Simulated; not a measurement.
Method: DFT PBE, scalar-relativistic, plane waves, PAW. All cells share a 420 eV cutoff and Γ-centred k meshes spaced about 0.3 Å⁻¹ or finer (0.25 for metals, 2π included). No spin polarisation in the final relaxations.

These are static total energies at zero pressure. All come from trial cells, and lower structures may exist.

Question: Order these relaxed structures of ScTi2O2 by energy, lowest first, with the energy over the lowest of them.
A.

```
CELL_PARAMETERS angstrom
-1.55970 2.04529 4.80953
1.55970 -2.04529 4.80953
1.55970 2.04529 -4.80953
ATOMIC_POSITIONS crystal
Sc 0.00000 0.00000 0.00000
Ti 0.31596 0.31596 0.00000
Ti 0.68404 0.68404 0.00000
O 0.16010 0.66010 0.50000
O 0.83990 0.33990 0.50000
```

B.

```
CELL_PARAMETERS angstrom
1.52405 0.87991 7.40941
-1.52405 0.87991 7.40941
0.00000 -1.75982 7.40941
ATOMIC_POSITIONS crystal
Sc 0.00000 0.00000 0.00000
Ti 0.78251 0.78251 0.78251
Ti 0.21749 0.21749 0.21749
O 0.39171 0.39171 0.39171
O 0.60829 0.60829 0.60829
```

C.

```
CELL_PARAMETERS angstrom
3.02448 0.00000 0.00000
-1.51224 2.61927 0.00000
0.00000 0.00000 7.54918
ATOMIC_POSITIONS crystal
Sc 0.00000 0.00000 0.00000
Ti 0.33333 0.66667 0.34618
Ti 0.66667 0.33333 0.65382
O 0.33333 0.66667 0.83113
O 0.66667 0.33333 0.16887
```

Answer: B (0 meV/atom), C (54 meV/atom), A (78 meV/atom). Forms: B R-3m; C P-3m1; A Immm. Counting O atoms around Sc and Ti (those within 1.25 times the shortest such distance or 1.15 times the sum of covalent radii, 1.27 where that leaves under three): B has Sc 6, Ti 3; C has Sc 6, Ti 3; A has Sc 4, Ti 4.

In R-3m, P-3m1, Immm an odd number of electrons in the primitive cell allows no gap without spin; a larger cell or a magnetic state could open one. With atoms moved at random, P-3m1 (by 54 meV/atom) fell into a lower structure; R-3m came back. Without a clear test, and held by symmetry: Immm. Some types were kept out of the candidates beforehand, so the set may lack a known form.

Time and hardware: 6 of the runs behind this (PBE cell relaxation; inputs of 5 atoms) took 11 to 81 s of wall time each (median 31 s), on one thread of AMD EPYC 9R45 (Zen 5). Launch command: `dft run input.yaml --threads 1 --pin off --max-ram 2560MiB --backend cpu --events-out ev --progress --plain --runs-dir out`. The hosts were shared, and the program was a development build.
